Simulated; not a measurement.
# MoS2: the cost of one run

Computed with an electronic-structure code (DFT LDA, spin-orbit coupling, plane waves, PAW, and further levels as typed in the inputs, unless a step's input says otherwise).

### 1 The starting structure

Symmetry: P-3m1, No. 164, trigonal system. Conventional cell: a = 3.160 Å, b = 3.160 Å, c = 28.130 Å, α = 90.00°, β = 90.00°, γ = 120.00°. S (site symmetry 3m) has 3 Mo at 2.40 Å as nearest neighbours. Mo (site symmetry 3m) has 6 S at 2.40 Å as nearest neighbours.

Structure file:

```cif
data_structure
_symmetry_space_group_name_H-M 'P 1'
_symmetry_Int_Tables_number 1
_cell_length_a 3.1600
_cell_length_b 3.1600
_cell_length_c 28.1300
_cell_angle_alpha 90.000
_cell_angle_beta 90.000
_cell_angle_gamma 120.000
_cell_volume 243.26
loop_
_atom_site_label
_atom_site_type_symbol
_atom_site_fract_x
_atom_site_fract_y
_atom_site_fract_z
_atom_site_occupancy
S1 S 0.66667 0.33333 0.31994 1
Mo1 Mo 0.33333 0.66667 0.37558 1
S2 S 0.66667 0.33333 0.43121 1
S3 S 0.33333 0.66667 0.56879 1
Mo2 Mo 0.66667 0.33333 0.62442 1
S4 S 0.33333 0.66667 0.68006 1
```

### 2 Single point: Mo2S4 sheet

Contents of input.yaml:

```yaml
crystal:
  lattice:
    - [3.16, 0.0, 0.0]
    - [-1.58, 2.736640276, 0.0]
    - [0.0, 0.0, 28.13]
  atoms:
    - { symbol: S, position: [0.6666666667, 0.3333333333, 0.3199431212] }
    - { symbol: Mo, position: [0.3333333333, 0.6666666667, 0.3755776751] }
    - { symbol: S, position: [0.6666666667, 0.3333333333, 0.4312122289] }
    - { symbol: S, position: [0.3333333333, 0.6666666667, 0.5687877711] }
    - { symbol: Mo, position: [0.6666666667, 0.3333333333, 0.6244223249] }
    - { symbol: S, position: [0.3333333333, 0.6666666667, 0.6800568788] }
  periodic: [true, true, false]
scf:
  occupations: { method: gaussian, width: 0.01 }
  n_extra_bands: 8
output:
  eigenvalues: true
  eigenstates:
    kpoints:
      - [0.333333, 0.333333, 0.0]
      - [0.0, 0.0, 0.0]
      - [0.133333, 0.133333, 0.0]
      - [0.15, 0.15, 0.0]
      - [0.166667, 0.166667, 0.0]
      - [0.183333, 0.183333, 0.0]
      - [0.2, 0.2, 0.0]
    top_band: c5
    e_range: [-2.5, 2.5]
  write_density: true
  write_potential: true
  elf: true
  volumetric_format: npy
kpoints:
  mp_grid: { grid: [12, 12, 1] }
hamiltonian:
  xc: lda
  pseudopotentials: { kind: paw_fr }
magnetization:
  noncollinear: true
  spin_orbit: true
```

Started as:

```
$ dft run input.yaml --threads 4 --pin off --max-ram 14336MiB --backend cpu --events-out ev --progress --plain --runs-dir out
```

**Question.** How long does this run take on 4 threads of Intel Xeon Platinum 8488C (Sapphire Rapids), shared host, and how much memory does it need?

About 50 s, with a peak of 2 GiB.
